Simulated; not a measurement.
**1T monolayer SnS2, cell of 3 atoms**

What do PBEsol, HSE06 and r²SCAN give for the perfect crystal in this cell, and at what cost?

Program: an electronic-structure code, PAW, plane waves. These are calculated values, not measurements.

**1. The system as built**

3 atoms (1 Sn, 2 S); a = 3.646 Å, b = 3.646 Å, c = 18.000 Å, α = 90.00°, β = 90.00°, γ = 120.00°.

Plan of the steps: (2) PBEsol single point at a 9×9×1 mesh, on 7 threads of Arm Neoverse-V2; (3) HSE06 single point at a 9×9×1 mesh, on 7 threads of Arm Neoverse-V2; (4) r²SCAN single point at a 9×9×1 mesh, on 7 threads of Arm Neoverse-V2.

As a file:

```
CELL_PARAMETERS angstrom
3.64553 0.00000 0.00000
-1.82276 3.15712 0.00000
0.00000 0.00000 18.00000
ATOMIC_POSITIONS crystal
Sn 0.00000 0.00000 0.50000
S 0.33333 0.66667 0.58191
S 0.66667 0.33333 0.41809
```

**2. Single point with PBEsol**

File in.yaml:

```yaml
crystal:
  lattice:
    - [3.645526, 0.000000, 0.000000]
    - [-1.822763, 3.157118, 0.000000]
    - [0.000000, 0.000000, 18.000000]
  atoms:
    - { symbol: Sn, position: [0.000000, 0.000000, 0.500000] }
    - { symbol: S, position: [0.333333, 0.666667, 0.581909] }
    - { symbol: S, position: [0.666667, 0.333333, 0.418091] }
kpoints:
  mp_grid: { grid: [9, 9, 1] }
  band_path: { path: [VBM, CBM], npoints: 2 }
hamiltonian:
  xc: pbesol
scf:
  occupations: { method: fermi_dirac, width: 0.01 }
output:
  forces: true
  eigenvalues: true
  stress: true
  populations: true
```

The log of this run was not kept. Its report gave:

```
                   item            value
            plane waves             3961
               k points               12
                  bands               17
              electrons               26
         SCF iterations                7
       free energy (eV)       -7720.8053
E at zero smearing (eV)       -7720.8053
      Fermi energy (eV)           -1.685
   largest force (eV/Å)  0.001 on atom 2
         pressure (GPa)             0.00
```

Wall time 1.9 s (7 threads of Arm Neoverse-V2, shared host); peak memory 0.68 GiB.

Top filled level -2.483 eV, lowest empty level -0.888 eV: 1.60 eV apart at a 9×9×1 mesh.

Between the zone's band edges, which the band path joins, the gap is 1.528 eV.

**3. HSE06 on the same atoms**

in.yaml: that of step 2 with these lines changed.

```diff
@@ -13,3 +13,3 @@
 hamiltonian:
-  xc: pbesol
+  xc: hse06
 scf:
@@ -19,3 +19,2 @@
   eigenvalues: true
-  stress: true
   populations: true
```

From the report of the run (the log itself wasn't saved):

```
                   item            value
            plane waves             3961
               k points               12
                  bands               17
              electrons               26
         SCF iterations               14
   outer exchange loops                2
       free energy (eV)       -7834.6938
E at zero smearing (eV)       -7834.6938
      Fermi energy (eV)           -1.819
   largest force (eV/Å)  0.224 on atom 2
```

Run time: 8.8 min. Hardware: 7 threads of Arm Neoverse-V2, shared host; peak memory 4.2 GiB.

At a 9×9×1 mesh the filled levels end at -3.075 eV and the empty ones begin at -0.564 eV, a spacing of 2.51 eV.

Between the zone's band edges, which the band path joins, the gap is 2.438 eV.

**4. r²SCAN single point**

in.yaml: that of step 3 with these lines changed.

```diff
@@ -13,3 +13,3 @@
 hamiltonian:
-  xc: hse06
+  xc: r2scan
 scf:
```

The log of this run was not kept. Its report gave:

```
                   item            value
            plane waves             5321
               k points               12
                  bands               17
              electrons               26
         SCF iterations                8
       free energy (eV)       -7851.7033
E at zero smearing (eV)       -7851.7033
      Fermi energy (eV)           -1.759
   largest force (eV/Å)  0.044 on atom 2
```

Wall time 5.1 s (7 threads of Arm Neoverse-V2, shared host); peak memory 1 GiB.

At a 9×9×1 mesh the filled levels end at -2.765 eV and the empty ones begin at -0.754 eV, a spacing of 2.01 eV.

Between the zone's band edges, which the band path joins, the gap is 1.940 eV.

**5. Outcome**

```
 level                     time  top filled to lowest empty (eV)  gap over the zone (eV)  energy (eV/atom)  pressure (GPa)
PBEsol    1.9 s (7 CPU threads)                             1.60                    1.53        -2573.6018            0.00
 HSE06  8.8 min (7 CPU threads)                             2.51                    2.44        -2611.5646               -
r²SCAN    5.1 s (7 CPU threads)                             2.01                    1.94        -2617.2344               -
```

At the same k points, PBEsol gives a spacing 0.92 eV smaller and r²SCAN gives a spacing 0.50 eV smaller than the 2.51 eV of HSE06. No spin–orbit coupling is included; with elements this heavy it would shift the edges.
